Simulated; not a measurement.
The elements of this relaxed trial crystal are hidden behind letters.

```
lattice vectors (Å)
   2.6492    0.0000    0.0000
   0.0000    2.6492    0.0000
   0.0000    0.0000   24.6017
fractional positions
X 0.5000 0.0000 0.3248
X 0.0000 0.5000 0.3949
X 0.0000 0.5000 0.5351
X 0.5000 0.0000 0.4649
X 0.0000 0.5000 0.6752
X 0.5000 0.0000 0.6051
X 0.5000 0.0000 0.8854
X 0.0000 0.5000 0.8153
X 0.5000 0.0000 0.7453
X 0.0000 0.5000 0.1146
X 0.5000 0.0000 0.1847
X 0.0000 0.5000 0.2547
Z 0.0000 0.5000 0.9637
Z 0.5000 0.0000 0.0363
```

Level of theory: DFT PBE, scalar-relativistic, plane waves, PAW. The final run on the 14-atom cell used 420 eV, a Γ-centred 12×12×2 mesh, 0.10 eV smearing and no spin polarisation.

```
Space group                                 : P4/nmm (No. 129)
Conventional cell                           : a = 2.649 Å, c = 24.602 Å
Volume per atom                             : 12.33 Å³
Density                                     : 9.28 g/cm³
Energy over the elements                    : +0.05 eV/atom
Gap on the 12×12×2 mesh of the 14-atom cell : 0 eV (a metal)
```

Energies are uncorrected and count from the elements' standard states at the same level.

Question: X is a d-block element of period 4 and Z is a d-block element of period 5. Which elements are they?

Answer: X = Cu, Z = Ru, so the formula is Cu6Ru. Density times volume gives a mean mass of 9.28 × 12.33/1.6605 = 68.9 u per atom, and this set has 68.9 u. Cu on its first site is surrounded by 12 Cu at 2.55–2.65 Å; Cu on its second site is surrounded by 12 Cu at 2.55–2.65 Å; Ru is surrounded by 8 Ru at 2.59–2.65 Å and 4 Cu at 2.69 Å; 4 more sites not described. Other sets within the hints have nearly the same mass, so mass alone doesn't settle it; this one was computed.

A structure relaxed within its symmetry needn't be a true minimum.

Wall time of the runs with 14 atoms in the input, where recorded: PBE single point, 46 s; PBE cell relaxation (2 runs), 72 s to 8 min each. They ran on one thread of Intel Xeon 6975P-C (Granite Rapids). Launch command: `dft run input.yaml --threads 1 --pin off --max-ram 2560MiB --backend cpu --events-out ev --progress --plain --runs-dir out`. This isn't a like-for-like benchmark. The hosts were shared, so the times are rough. The program was a development build.
